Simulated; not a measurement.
The system is CrF2.

```
Cr F
1.0
     2.68209   -1.64417    0.00000
     2.68209    1.64417    0.00000
    -0.00264    0.00000    3.78231
Cr F
1 2
Direct
  0.00000 0.00000 0.00000
  0.68790 0.68790 0.28890
  0.31210 0.31210 0.71110
```

The cell comes from a database or a generator and needn't be the stable form of this composition.

Base run:

| Quantity | Value |
| --- | --- |
| Program | unnamed code |
| Functional | PBEsol |
| Potentials or basis | built-in PAW |
| Cutoff | 420 eV (not typed: the program's choice for these potentials) |
| k mesh | 7 × 7 × 5 |
| Occupations | gaussian, width 0.05 eV |
| Spin | collinear spin, ferromagnetic start |
| Starting moments | [2.0, 0.0, 0.0] μB |
| Fixed moment | 2 μB |
| Hubbard terms | Cr d U = 2 eV |

Its results: pressure -2.9 GPa; net moment 2.00 μB per cell; site moments Cr +1.57; F +0.01 μB; largest force 1.747 eV/Å.

Question: The run is repeated on the same cell with these changes: fixed moment from 2 μB to none; moments at the start from [2.0, 0.0, 0.0] to [3.0, 0.0, 0.0]. What comes out?

Answer: Pressure 3.2 GPa; net moment 4.00 μB per cell; site moments Cr +3.12; F +0.03 μB; largest force 1.511 eV/Å.

Caveats: the magnetic or orbital state may not be the lowest; a cell with one magnetic atom can't hold antiferromagnetic order, which such compounds often take; the PAW data sets come from PBE, with cores solved anew for the run's functional, which leaves a small shift of forces and pressure; forces of over 1 eV/Å show positions far from the minimum, so gaps and moduli don't describe the material at rest; the total moment is fixed, so each spin has its own Fermi level (some runs); the thresholds are loose for stress (some runs).

Of two timed runs behind this (PBEsol+U single point; inputs of 3 atoms), the shorter took 9 s of wall time and the longer 2.5 min, on 2 threads of Arm Neoverse N1. Launch command: `dft run input.yaml --threads 2 --pin off --max-ram 5632MiB --backend cpu --events-out ev --progress --plain --runs-dir out`. The hosts were shared, and the program was a development build.
